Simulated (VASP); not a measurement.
# PbSe: convergence, band structure

PbSe, Fm-3m (no. 225), 2 atoms in the cell. TB-mBJ; PAW potentials Pb_d, Se (PBE set). VASP 6.6.1.

Wanted: band energies at the path's corners within 0.006 eV; gap on the path within 0.003 eV.

What the run is for: bands; Route: KPOINTS_OPT.

Band energies at the path's corners: the two highest filled and two next bands alone, counted from the valence top.

POSCAR:
```
PbSe
1.0
    0.0000000000      3.0606500000      3.0606500000
    3.0606500000      0.0000000000      3.0606500000
    3.0606500000      3.0606500000      0.0000000000
Pb Se
1 1
Direct
    0.0000000000      0.0000000000      0.0000000000
    0.5000000000      0.5000000000      0.5000000000
```

The series start from Plane-wave cutoff (eV): 280; k-point mesh: 5 × 5 × 5; k points a path segment: 12; Bands in all (NBANDS): 22; Aspherical gradient terms in the spheres (LASPH): yes; Electronic threshold (eV): 1e-6. Each series keeps the choices made before it, and each single choice may use up half of a tolerance. Times cover all steps of a run.

## Plane-wave cutoff (eV)

| Plane-wave cutoff (eV) | Band energies at the path's corners, largest deviation (eV) | Gap on the path (eV) |
|---|---|---|
| 190 | 0.0344 | 0.8880 |
| 240 | 0.0170 | 0.8577 |
| 280 | 0.0111 | 0.8564 |
| 310 | 0.0070 | 0.8547 |
| 380 | 0.0023 | 0.8563 |
| 480 (reference) | 0.0000 | 0.8572 |

Chosen: 380, the loosest value from which every tighter one stays within half of the tolerance.

## k-point mesh

| k-point mesh | Band energies at the path's corners, largest deviation (eV) | Gap on the path (eV) | Time (s) |
|---|---|---|---|
| 2 × 2 × 2 | 0.1239 | 0.9547 | 86 |
| 3 × 3 × 3 | 0.0264 | 0.8352 | 79 |
| 4 × 4 × 4 | 0.0109 | 0.8574 | 107 |
| 5 × 5 × 5 | 0.0057 | 0.8563 | 108 |
| 6 × 6 × 6 | 0.0024 | 0.8602 | 122 |
| 8 × 8 × 8 | 0.0005 | 0.8613 | 132 |
| 10 × 10 × 10 (reference) | 0.0000 | 0.8616 | 196 |

Chosen: 6 × 6 × 6.

## k points a path segment

| k points a path segment | Band energies at the path's corners, largest deviation (eV) | Gap on the path (eV) | Time (s) |
|---|---|---|---|
| 5 | 0.0000 | 0.8602 | 80 |
| 8 | 0.0000 | 0.8602 | 102 |
| 12 | 0.0000 | 0.8602 | 122 |
| 20 | 0.0000 | 0.8602 | 170 |
| 32 (reference) | 0.0000 | 0.8602 | 217 |

Chosen: 5.

## Bands in all (NBANDS)

| Bands in all (NBANDS) | Band energies at the path's corners, largest deviation (eV) | Gap on the path (eV) | Time (s) |
|---|---|---|---|
| 12 | 0.0014 | 0.8602 | 70 |
| 13 | 0.0000 | 0.8602 | 63 |
| 14 | 0.0000 | 0.8602 | 64 |
| 16 | 0.0000 | 0.8602 | 80 |
| 22 | 0.0000 | 0.8602 | 80 |
| 32 (reference) | 0.0000 | 0.8602 | 98 |

Chosen: 12.

## Aspherical gradient terms in the spheres (LASPH)

| Aspherical gradient terms in the spheres (LASPH) | Band energies at the path's corners, largest deviation (eV) | Gap on the path (eV) | Time (s) |
|---|---|---|---|
| yes | 0.0000 | 0.8602 | 70 |
| no | 0.0002 | 0.8603 | 38 |

Chosen: no, the fastest of those that stay within half of the tolerance.

## Electronic threshold (eV)

| Electronic threshold (eV) | Band energies at the path's corners, largest deviation (eV) | Gap on the path (eV) | Time (s) |
|---|---|---|---|
| 0.001 | 0.0073 | 0.8613 | 33 |
| 0.0001 | 0.0048 | 0.8603 | 42 |
| 1e-5 | 0.0012 | 0.8599 | 42 |
| 1e-6 | 0.0001 | 0.8603 | 38 |
| 1e-7 (reference) | 0.0000 | 0.8603 | 57 |

Chosen: 1e-5.

## All choices together

| Input | Band energies at the path's corners, largest deviation (eV) | Gap on the path (eV) | Time (s) |
|---|---|---|---|
| the program's defaults (naive) | 0.0253 | 0.8890 | 18 |
| chosen settings | 0.0034 | 0.8599 | 42 |
| reference settings throughout | 0.0000 | 0.8625 | 467 |

The tolerance is met.

## The input

INCAR.step1:
```
ISMEAR = 0 ; SIGMA = 0.03
LWAVE = True ; LCHARG = False
NBANDS = 12 ; PREC = Accurate
LASPH = False ; LREAL = False
ALGO = Normal ; EDIFF = 1E-5
NELM = 120 ; GGA_COMPAT = False
ENCUT = 380 ; EFERMI = MIDGAP
GGA = PE
```

INCAR.step2, as INCAR.step1 but for:
```
- LWAVE = True
- GGA = PE
+ METAGGA = MBJ
+ LWAVE = False
+ LMIXTAU = True
+ ISTART = 1
```

KPOINTS:
```
Automatic mesh
0
Gamma
  6 6 6
  0 0 0
```

KPOINTS_OPT:
```
path GXWKGLUWLK,UX
5
line-mode
reciprocal
 0.0000000000  0.0000000000  0.0000000000  G
 0.5000000000  0.0000000000  0.5000000000  X

 0.5000000000  0.0000000000  0.5000000000  X
 0.5000000000  0.2500000000  0.7500000000  W

 0.5000000000  0.2500000000  0.7500000000  W
 0.3750000000  0.3750000000  0.7500000000  K

 0.3750000000  0.3750000000  0.7500000000  K
 0.0000000000  0.0000000000  0.0000000000  G

 0.0000000000  0.0000000000  0.0000000000  G
 0.5000000000  0.5000000000  0.5000000000  L

 0.5000000000  0.5000000000  0.5000000000  L
 0.6250000000  0.2500000000  0.6250000000  U

 0.6250000000  0.2500000000  0.6250000000  U
 0.5000000000  0.2500000000  0.7500000000  W

 0.5000000000  0.2500000000  0.7500000000  W
 0.5000000000  0.5000000000  0.5000000000  L

 0.5000000000  0.5000000000  0.5000000000  L
 0.3750000000  0.3750000000  0.7500000000  K

 0.6250000000  0.2500000000  0.6250000000  U
 0.5000000000  0.0000000000  0.5000000000  X
```

Commands (each step's output is kept before the next begins):
```
cat potpaw_PBE.64/Pb_d/POTCAR potpaw_PBE.64/Se/POTCAR > POTCAR
cp INCAR.step1 INCAR
mpirun -np 1 vasp_std > vasp.out
cp INCAR.step2 INCAR
mpirun -np 1 vasp_std > vasp.out
```

Limits: Spin-orbit coupling is off, though it shifts bands of the heavy elements by a tenth of an eV or more; 5 points a segment give these numbers, but are too few to draw the bands.

The chosen input took VASP 6.6.1 42 s on 1 core (Intel Xeon Platinum 8488C (Sapphire Rapids)), a shared host.

## An input that fails: cutoff far too low

It runs to its end, but against the unchanged starting input it is off by 2.8855 eV in the band energies at the path's corners, 2.8855 eV in the gap on the path.

Changes against the starting input:
```
(all steps)
- NELM = 120
- ENCUT = 280
+ NELM = 78
+ ENCUT = 110
```
